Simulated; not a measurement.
**Sb started on a F site in rocksalt NaF, 64 atoms, charge −2**

All numbers come from an electronic-structure code (PAW, plane waves, no spin–orbit coupling) at the single k point (¼, ¼, ¼) without its symmetry partners. The atoms were relaxed with PBEsol in a fixed cell; other functionals are single points on those atoms unless said otherwise. The valence top and gap of the host come from its small cell on a dense mesh, with the band extrema sought between the mesh points, lined up by the mean potential, PBEsol gap 6.20 eV, HSE06 gap 8.50 eV. The charge correction uses an assumed dielectric constant of 5.1.

Relaxed structure:

```yaml
crystal:
  lattice:
    - [9.26000, 0.00000, 0.00000]
    - [0.00000, 9.26000, 0.00000]
    - [0.00000, 0.00000, 9.26000]
  atoms:
    - { symbol: F, position: [0.24899, 0.99923, 0.99993] }
    - { symbol: F, position: [0.24941, 0.99739, 0.50033] }
    - { symbol: F, position: [0.24965, 0.49959, 0.00028] }
    - { symbol: F, position: [0.74917, 0.99986, 0.99976] }
    - { symbol: F, position: [0.74969, 0.99917, 0.49978] }
    - { symbol: F, position: [0.74968, 0.49989, 0.99988] }
    - { symbol: F, position: [0.75165, 0.49944, 0.49935] }
    - { symbol: F, position: [0.99755, 0.24877, 0.99994] }
    - { symbol: F, position: [0.98238, 0.22983, 0.49921] }
    - { symbol: F, position: [0.99754, 0.75145, 0.00000] }
    - { symbol: F, position: [0.98106, 0.76669, 0.49947] }
    - { symbol: F, position: [0.50053, 0.24820, 0.99969] }
    - { symbol: F, position: [0.51970, 0.23039, 0.49988] }
    - { symbol: F, position: [0.50037, 0.75133, 0.99979] }
    - { symbol: F, position: [0.51769, 0.76758, 0.49998] }
    - { symbol: F, position: [0.99767, 0.99932, 0.24831] }
    - { symbol: F, position: [0.99736, 0.99938, 0.75113] }
    - { symbol: F, position: [0.98152, 0.50077, 0.23226] }
    - { symbol: F, position: [0.98209, 0.50098, 0.76899] }
    - { symbol: F, position: [0.50043, 0.99941, 0.24843] }
    - { symbol: F, position: [0.50046, 0.99937, 0.75141] }
    - { symbol: F, position: [0.51821, 0.49999, 0.23037] }
    - { symbol: F, position: [0.51944, 0.50010, 0.76758] }
    - { symbol: F, position: [0.24864, 0.23040, 0.23169] }
    - { symbol: F, position: [0.24812, 0.23003, 0.76898] }
    - { symbol: F, position: [0.24869, 0.76742, 0.23178] }
    - { symbol: F, position: [0.24811, 0.76694, 0.76836] }
    - { symbol: F, position: [0.74955, 0.24837, 0.24808] }
    - { symbol: F, position: [0.74993, 0.24855, 0.75113] }
    - { symbol: F, position: [0.74932, 0.75142, 0.24833] }
    - { symbol: F, position: [0.74958, 0.75135, 0.75112] }
    - { symbol: Sb, position: [0.25233, 0.49664, 0.50052] }
    - { symbol: Na, position: [0.99946, 0.00032, 0.99966] }
    - { symbol: Na, position: [0.99319, 0.99839, 0.49983] }
    - { symbol: Na, position: [0.99299, 0.49983, 0.00066] }
    - { symbol: Na, position: [0.97190, 0.50465, 0.49851] }
    - { symbol: Na, position: [0.49873, 0.99996, 0.99983] }
    - { symbol: Na, position: [0.50542, 0.99927, 0.49998] }
    - { symbol: Na, position: [0.50526, 0.49952, 0.99900] }
    - { symbol: Na, position: [0.53166, 0.49867, 0.50245] }
    - { symbol: Na, position: [0.24923, 0.24359, 0.00009] }
    - { symbol: Na, position: [0.24638, 0.21735, 0.49830] }
    - { symbol: Na, position: [0.24938, 0.75581, 0.00009] }
    - { symbol: Na, position: [0.24862, 0.77711, 0.49856] }
    - { symbol: Na, position: [0.74885, 0.25019, 0.99958] }
    - { symbol: Na, position: [0.75094, 0.24353, 0.49968] }
    - { symbol: Na, position: [0.74863, 0.74950, 0.99973] }
    - { symbol: Na, position: [0.74912, 0.75579, 0.49974] }
    - { symbol: Na, position: [0.24939, 0.99897, 0.24355] }
    - { symbol: Na, position: [0.24925, 0.99880, 0.75582] }
    - { symbol: Na, position: [0.24933, 0.50112, 0.22049] }
    - { symbol: Na, position: [0.24429, 0.50157, 0.78020] }
    - { symbol: Na, position: [0.74886, 0.00003, 0.25010] }
    - { symbol: Na, position: [0.74870, 0.00018, 0.74941] }
    - { symbol: Na, position: [0.74948, 0.49960, 0.24378] }
    - { symbol: Na, position: [0.75069, 0.49962, 0.75602] }
    - { symbol: Na, position: [0.00540, 0.25636, 0.25616] }
    - { symbol: Na, position: [0.00591, 0.25643, 0.74270] }
    - { symbol: Na, position: [0.00475, 0.74447, 0.25492] }
    - { symbol: Na, position: [0.00458, 0.74475, 0.74435] }
    - { symbol: Na, position: [0.49239, 0.25691, 0.25709] }
    - { symbol: Na, position: [0.49120, 0.25686, 0.74254] }
    - { symbol: Na, position: [0.49293, 0.74264, 0.25659] }
    - { symbol: Na, position: [0.49232, 0.74291, 0.74331] }
```

Chemical potentials μ are those of reference phases of the elements at zero temperature by the same functional (the usual solids, diamond for C, grey Sn, and the molecules H2, N2, O2, F2, Cl2, Br2 and S8).

| functional | E(defect) − E(host) − Σ nμ + q·E_VBM (eV) | monopole (eV) | alignment (eV) | formation energy at E_F = VBM (eV) | moment (μB) | wall time, shared host |
| --- | --- | --- | --- | --- | --- | --- |
| PBEsol | 21.42 | 1.73 | -0.37 | 22.78 | 0 (no spin) | 21 s on NVIDIA H100 (relaxation) |
| HSE06 | 25.12 | 1.73 | -0.32 | 26.53 | 0 (no spin) | 50 s on NVIDIA H100 |

Q: How does the monopole term follow by hand for this cubic cell?

A: q²·α·e²/(4πε₀)/(2εL) with the Madelung constant α = 2.837 and e²/4πε₀ = 14.40 eV·Å: 4 × 2.837 × 14.40 / (2 × 5.1 × 9.260) = 1.73 eV.

HSE06 one-electron levels near the gap (the ten most localised at most), from the host's valence top, not corrected for the charge's images:

```tsv
level (eV)	spin	filling	atoms sharing it	element of the atom with most weight
6.75	both	2.00	3.8	Sb
6.75	both	2.00	3.8	Sb
6.75	both	2.00	3.9	Sb
```

All elements are taken at their own reference at once; growth conditions shift these energies, within the limits that competing phases set.

One k point and a cell of this size can leave errors of several tenths of an eV in such numbers.
